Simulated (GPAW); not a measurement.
A calculation with GPAW 26.7.0 of CuO (ASE script, structure typed inline):

File run.py:

```python
from ase import Atoms
from ase.dft.bandgap import bandgap
from ase.io import write
from ase.units import GPa
from gpaw import GPAW, PW

atoms = Atoms(['Cu', 'Cu', 'O', 'O'],
              cell=[[3.1754955, 0.0, 0.0],
                    [0.0, 3.1754955, 0.0],
                    [0.0, 0.0, 4.64953187]],
              scaled_positions=[[0.0, 0.0, 0.0],
                                [0.5, 0.5, 0.0],
                                [0.5, 0.0, 0.267],
                                [0.0, 0.5, 0.733]],
              pbc=True)

calc = GPAW(mode=PW(800),
            xc='PBE',
            kpts={'size': (8, 8, 6), 'gamma': True},
            occupations={'name': 'fermi-dirac', 'width': 0.05},
            nbands=33,
            convergence={'density': 1e-05, 'energy': 1e-05},
            maxiter=150,
            txt='gpaw.txt')
atoms.calc = calc
energy = atoms.get_potential_energy()
forces = atoms.get_forces()
stress = atoms.get_stress()
calc.write('gs.gpw')
write('result.traj', atoms)
print(f'Energy: {energy:.6f} eV')
print('Forces (eV/A):')
print(forces.round(4))
print('Stress (GPa):', (stress / GPa).round(3))
print('Fermi level:', round(calc.get_fermi_level(), 4), 'eV')
print(f'Gap: {bandgap(calc)[0]:.4f} eV, direct: {bandgap(calc, direct=True)[0]:.4f} eV')
```

Potentials or basis: GPAW PAW data sets (gpaw-data 1.2.1), pw.

The run is started by

```console
$ OMP_NUM_THREADS=1 python run.py
```

The cell was built by a generator and needn't be a form met in nature.

Task: Write the same calculation in another form: native input, structure from a POSCAR.

Result: As run:

Contents of run.py:

```python
from ase.io import read
from gpaw import PW
from gpaw.dft import DFT

atoms = read('POSCAR')

dft = DFT(atoms,
          mode=PW(800),
          xc='PBE',
          kpts={'size': (8, 8, 6), 'gamma': True},
          occupations={'name': 'fermi-dirac', 'width': 0.05},
          nbands=33,
          convergence={'density': 1e-05, 'energy': 1e-05},
          maxiter=150,
          txt='gpaw.txt')
print(f'Energy: {dft.calculate_energy():.6f} eV')
print('Forces (eV/A):')
print(dft.calculate_forces().round(4))
print('Stress (eV/A^3):', dft.calculate_stress().round(6))
dft.write_gpw_file('gs.gpw')
```

Contents of POSCAR:

```
CuO
1.0
    3.1754955000      0.0000000000      0.0000000000
    0.0000000000      3.1754955000      0.0000000000
    0.0000000000      0.0000000000      4.6495318700
Cu O
2 2
Direct
    0.0000000000      0.0000000000      0.0000000000
    0.5000000000      0.5000000000      0.0000000000
    0.5000000000      0.0000000000      0.2670000000
    0.0000000000      0.5000000000      0.7330000000
```

Potentials or basis: GPAW PAW data sets (gpaw-data 1.2.1), pw.

Launch:

```console
$ OMP_NUM_THREADS=1 python run.py
```

Both were run:

|  | ASE script, structure typed inline | native input, structure from a POSCAR |
| --- | --- | --- |
| Pressure | 18.6 GPa | 18.6 GPa |
| Largest force | 0.664 eV/Å | 0.664 eV/Å |
| Band gap on the k mesh | none (metal or under the smearing width) | none (metal or under the smearing width) |

Keys that steer only the numerical path or the files written may differ.

Caveat: with this Cu data set, volumes or pressures lay over 1.5 % or 2 GPa off other programs in two to four cells of ten; so large a pressure means that the cell lies far from this level's equilibrium, or that cutoff or potentials fall short; the run has no spin polarisation; semilocal functionals often make such compounds metallic where correlation or magnetic order opens a gap, which also shifts bond lengths.

Two timed runs behind this (PBE single point; inputs of 4 atoms) needed 1.9 min of wall time each, on one thread of Arm Neoverse V1. The hosts were shared with other jobs.
